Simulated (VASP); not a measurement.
# BaTiO₃: convergence, elastic tensor

BaTiO₃, P4mm (no. 99), 5 atoms in the cell. PBEsol, elastic tensor by finite differences; PAW potentials Ba_sv, Ti_sv, O (PBE set). VASP 6.6.1.

Wanted: bulk modulus within 1.5 %; shear modulus within 3 %.

Geometry: relaxed with this functional.

POSCAR:
```
BaTiO3
1.0
    3.9670042150      0.0000000000      0.0000000000
    0.0000000000      3.9670042150      0.0000000000
    0.0000000000      0.0000000000      4.0660903692
Ba Ti O
1 1 3
Direct
    0.0000000000      0.0000000000      0.9984653998
    0.5000000000      0.5000000000      0.4818290859
    0.0000000000      0.5000000000      0.5167583512
    0.5000000000      0.0000000000      0.5167583512
    0.5000000000      0.5000000000      0.0291888118
```

The series start from Plane-wave cutoff (eV): 600; k mesh: 6x6x6; SCF threshold (eV): 1e-7; Precision mode: Accurate; Displacements: NFREE 2, POTIM 0.015; Projectors in real space: False. Each series keeps the choices made before it, and each single choice may use up half of a tolerance.

## Plane-wave cutoff (eV)

| Plane-wave cutoff (eV) | Bulk modulus (GPa) | Shear modulus (GPa) |
|---|---|---|
| 400 | 171 | 116.9 |
| 460 | 147.3 | 101.3 |
| 520 | 137.1 | 94.91 |
| 600 | 135.6 | 94.13 |
| 720 | 137.2 | 95.14 |
| 880 (reference) | 136.5 | 94.48 |

Chosen: 520, the loosest value from which every tighter one stays within half of the tolerance.

## k mesh

| k mesh | Bulk modulus (GPa) | Shear modulus (GPa) |
|---|---|---|
| 4x4x4 | 139.5 | 95.61 |
| 6x6x6 | 137.1 | 94.91 |
| 8x8x8 | 136.9 | 94.79 |
| 10x10x10 (reference) | 136.9 | 94.78 |

Chosen: 6x6x6.

## SCF threshold (eV)

| SCF threshold (eV) | Bulk modulus (GPa) | Shear modulus (GPa) |
|---|---|---|
| 0.0001 | 143.3 | 93.93 |
| 1e-5 | 135.6 | 94.46 |
| 1e-6 | 135.7 | 94.59 |
| 1e-7 | 137.1 | 94.91 |
| 1e-8 (reference) | 137.3 | 94.93 |

Chosen: 1e-7.

## Precision mode

| Precision mode | Bulk modulus (GPa) | Shear modulus (GPa) |
|---|---|---|
| Accurate | 137.1 | 94.91 |
| Normal | 137 | 94.88 |
| Single | 138 | 95.32 |

Chosen: Normal; it ran faster than the first row here, though the host's load varied.

## Displacements

| Displacements | Bulk modulus (GPa) | Shear modulus (GPa) |
|---|---|---|
| NFREE 2, POTIM 0.015 | 137 | 94.88 |
| NFREE 4 | 136.7 | 94.63 |
| NFREE 1 | 126.8 | 89.09 |
| POTIM 0.005 | 135.3 | 94.29 |
| POTIM 0.03 | 138.4 | 95.64 |

Chosen: NFREE 2, POTIM 0.015.

## All choices together

| Input | Bulk modulus (GPa) | Shear modulus (GPa) |
|---|---|---|
| program defaults, k mesh 4x4x4 (naive) | 170.5 | 117.8 |
| chosen settings | 137 | 94.88 |
| reference settings throughout | 136.5 | 94.32 |

The tolerance is met.

## The input

INCAR:
```
SYSTEM = BaTiO3
PREC     = Normal         ! precision mode
ENCUT    = 520            ! plane-wave cutoff, eV
EDIFF    = 1E-7           ! SCF threshold, eV
ISMEAR   = 0              ! smearing method
SIGMA    = 0.02           ! smearing width, eV
LREAL    = .FALSE.        ! projectors in reciprocal space
LASPH    = .TRUE.         ! aspherical terms in the spheres
ALGO     = Normal         ! electronic algorithm
NELM     = 120            ! most SCF steps
LWAVE    = .FALSE.        ! write WAVECAR
LCHARG   = .FALSE.        ! write CHGCAR
GGA      = PS             ! functional
IBRION   = 6              ! ionic algorithm
NFREE    = 2            
POTIM    = 0.015          ! step
NSW      = 1              ! ionic steps
ISIF     = 3              ! what is computed and relaxed
KPAR     = 4             
```

KPOINTS:
```
Automatic mesh
0
Gamma
  6 6 6
  0 0 0
```

Commands:
```
cat potpaw_PBE.64/Ba_sv/POTCAR potpaw_PBE.64/Ti_sv/POTCAR potpaw_PBE.64/O/POTCAR > POTCAR
mpirun -np 4 vasp_std > vasp.out
```

Limits: zone-centre modes are imaginary, so the cell sits on a saddle point and the relaxed-ion values aren't those of a stable crystal; the cell was relaxed beforehand at a higher cutoff and on a dense mesh; whether these settings would do for relaxing it wasn't tried.

The chosen input took VASP 6.6.1 138 s on 4 cores (Intel Xeon 6975P-C (Granite Rapids)), a shared host.

## An input that fails: one k point for a small cell

It runs to its end, but against the unchanged starting input it is off by 65 % in the bulk modulus, 41 % in the shear modulus.

k mesh: 6 × 6 × 6 becomes 1 × 1 × 1.

Changes against the starting input:
```
- KPAR = 4
+ KPAR = 1
```
